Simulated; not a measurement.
The calculation used DFT PBE, scalar-relativistic, plane waves, PAW. All cells share a 420 eV cutoff and Γ-centred k meshes spaced at most about 0.3 Å⁻¹ (about 0.25 or finer for metals, 2π included). Spin is collinear.

Temperature and zero-point effects are left out.

Two forms of Mn₂SbN₃ were relaxed alike.

A. (parallel moments up to 1.9 μB)

```
Mn Sb N
1.0
     2.57289   -4.70030    0.00000
     2.57289    4.70030    0.00000
     0.00000    0.00000    2.83218
Mn Sb N
2 1 3
Direct
  0.19744 0.80256 0.00000
  0.80256 0.19744 0.00000
  0.50000 0.50000 0.00000
  0.00000 0.00000 0.00000
  0.50000 0.00000 0.50000
  0.00000 0.50000 0.50000
```

B. (parallel moments up to 2.9 μB)

```
Mn Sb N
1.0
     5.27116    0.00000    0.00000
    -2.63558    4.56496    0.00000
     0.00000    0.00000    2.81185
Mn Sb N
2 1 3
Direct
  0.33333 0.66667 0.50000
  0.66667 0.33333 0.50000
  0.00000 0.00000 0.00000
  0.50000 0.00000 0.00000
  0.00000 0.50000 0.00000
  0.50000 0.50000 0.00000
```

Problem. Which form is favoured at zero pressure, and by what margin per atom?

Solution. A is lower, by 58 meV/atom. A has space group Cmmm (No. 65), 11.4 Å³/atom and no gap on its mesh; B has space group P6/mmm (No. 191), 11.3 Å³/atom and no gap. Counting N atoms around Mn and Sb (those within 1.25 times the shortest such distance or 1.15 times the sum of covalent radii; a plus sign parts nearer from farther groups; the shortest distance is added where it is long for a bond), A has Mn 5, Sb 2+8 from 2.6 Å and B has Mn 6, Sb 6 from 2.6 Å. A and B both hold Sb–Sb chains. Even the lower one lies +0.35 eV/atom against the reference forms of the elements (uncorrected), so neither is stable at this level. Both come from invented guesses. The lowest form computed isn't among them: it has space group Cm (No. 8), 14.4 Å³/atom and lies 103 meV/atom below the best shown.

These runs have no spin–orbit coupling, which can matter for Sb. Another magnetic order may lie lower. Cells relaxed within their symmetry can be saddle points. Some types were kept out of the candidates beforehand, so the set may lack a known form.
